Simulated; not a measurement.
Level of theory: DFT PBE, scalar-relativistic, plane waves, PAW. The screen uses 420 eV, coarse Γ-centred meshes (up to 0.6 Å⁻¹ on the start cell), Gaussian smearing of 0.2 eV, tolerances of 0.08 eV/Å and 0.8 GPa and 16 steps at most, with the symmetry of each start kept. No spin polarisation. Energies are free energies per atom, good to about 0.1 eV/atom between metallic cells, end volumes are rough, and groups of ends are read at 0.1 Å.

Two trial cells of TiGa6, not yet relaxed:

A.

```cif
data_structure
_symmetry_space_group_name_H-M 'R-3m:H'
_symmetry_Int_Tables_number 166
_cell_length_a 6.4466
_cell_length_b 6.4466
_cell_length_c 12.4957
_cell_angle_alpha 90.000
_cell_angle_beta 90.000
_cell_angle_gamma 120.000
_cell_volume 449.74
loop_
_atom_site_label
_atom_site_type_symbol
_atom_site_symmetry_multiplicity
_atom_site_Wyckoff_symbol
_atom_site_fract_x
_atom_site_fract_y
_atom_site_fract_z
_atom_site_occupancy
Ti1 Ti 3 a 0.00000 0.00000 0.00000 1
Ga1 Ga 6 c 0.33333 0.66667 0.39066 1
Ga2 Ga 9 e 0.16667 0.33333 0.33333 1
Ga3 Ga 3 b 0.33333 0.66667 0.16667 1
```

B.

```cif
data_structure
_symmetry_space_group_name_H-M 'F-43m'
_symmetry_Int_Tables_number 216
_cell_length_a 8.3885
_cell_length_b 8.3885
_cell_length_c 8.3885
_cell_angle_alpha 90.000
_cell_angle_beta 90.000
_cell_angle_gamma 90.000
_cell_volume 590.27
loop_
_atom_site_label
_atom_site_type_symbol
_atom_site_symmetry_multiplicity
_atom_site_Wyckoff_symbol
_atom_site_fract_x
_atom_site_fract_y
_atom_site_fract_z
_atom_site_occupancy
Ti1 Ti 4 c 0.25000 0.25000 0.25000 1
Ga1 Ga 16 e 0.38711 0.11289 0.38711 1
Ga2 Ga 4 b 0.50000 0.00000 0.00000 1
Ga3 Ga 4 d 0.25000 0.25000 0.75000 1
```

**Question.** Does the order of the two change on relaxation?

**Answer.** As given, B is lower by 0.36 eV/atom. Relaxed, A is lower by 0.62 eV/atom, so the order turns round. A goes from R-3m at 21.4 Å³/atom to R-3m at 18.7 Å³/atom and gains 1.81 eV/atom. B goes from F-43m at 21.1 Å³/atom to F-43m at 28.9 Å³/atom and gains 0.83 eV/atom. The closest pair in A goes from Ga–Ga at 1.99 Å to Ti–Ga at 2.68 Å. The closest pair in B goes from Ti–Ga at 1.99 Å to Ti–Ga at 2.45 Å. At the end: counting all near atoms (those within 1.25 times the shortest distance at each site; a plus sign parts nearer from farther groups; a slash parts the counts of unlike sites), A has Ti 8, Ga 10/4+6/12 and B has Ti 4, Ga 4/20/16+6. The lowest end among all the guesses of this search lies 0.17 eV/atom under the better of the two.

Timing: of two of the runs behind this (PBE cell relaxation; inputs of 7 atoms), the shorter took 58 s of wall time and the longer 62 s, on one thread of Intel Xeon at 2.7 GHz. Launch command: `dft run input.yaml --threads 1 --pin off --max-ram 2560MiB --backend cpu --events-out ev --progress --plain --runs-dir out`. The hosts were shared, and the program was a development build.
